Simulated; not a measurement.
The cell below belongs to a search over invented structures; it isn't taken from experiment.

Input and command of a plane-wave DFT calculation:

```yaml
crystal:
  lattice:
    - [3.4973425967, 2.0191916896, 7.7039522264]
    - [-3.4973425967, 2.0191916896, 7.7039522264]
    - [0.0, -4.0383833793, 7.7039522264]
  atoms:
    - { symbol: Sn, position: [0.6131166678, 0.0938663226, 0.6131166678] }
    - { symbol: Sn, position: [0.6131166678, 0.6131166678, 0.0938663226] }
    - { symbol: Sn, position: [0.0938663226, 0.6131166678, 0.6131166678] }
    - { symbol: Sn, position: [0.9061336774, 0.3868833322, 0.3868833322] }
    - { symbol: Sn, position: [0.3868833322, 0.9061336774, 0.3868833322] }
    - { symbol: Sn, position: [0.3868833322, 0.3868833322, 0.9061336774] }
    - { symbol: Te, position: [0.1062504931, 0.1062504931, 0.1062504931] }
    - { symbol: Te, position: [0.8937495069, 0.8937495069, 0.8937495069] }
    - { symbol: Te, position: [0.3441098511, 0.3441098511, 0.3441098511] }
    - { symbol: Te, position: [0.6558901489, 0.6558901489, 0.6558901489] }
basis:
  ecutwfc: 420
kpoints:
  mp_grid: { grid: [6, 6, 6] }
hamiltonian:
  xc: pbe
scf:
  occupations: { method: gaussian, width: 0.1 }
output:
  forces: true
  stress: true
  eigenvalues: true
relax:
  adjacent_minimum: "off"
  f_tol: 0.01
  max_steps: 80
  cell: { stress_tol: 0.05 }
```

```bash
dft run input.yaml --threads 1 --pin off --max-ram 2560MiB --backend cpu --events-out ev --progress --plain --runs-dir out
```

Processor: AMD EPYC 9R45 96-Core Processor (Zen 5), 1 thread, on a host shared with other jobs.

Task: How long does it run, and how much memory does it take?

Result: About 2.9 min, peak memory 1.1 GiB. It solves 89 bands at 32 k points (after reduction by symmetry) with about 6411 plane waves (on the last cell), in 38 SCF iterations over 7 ionic steps.
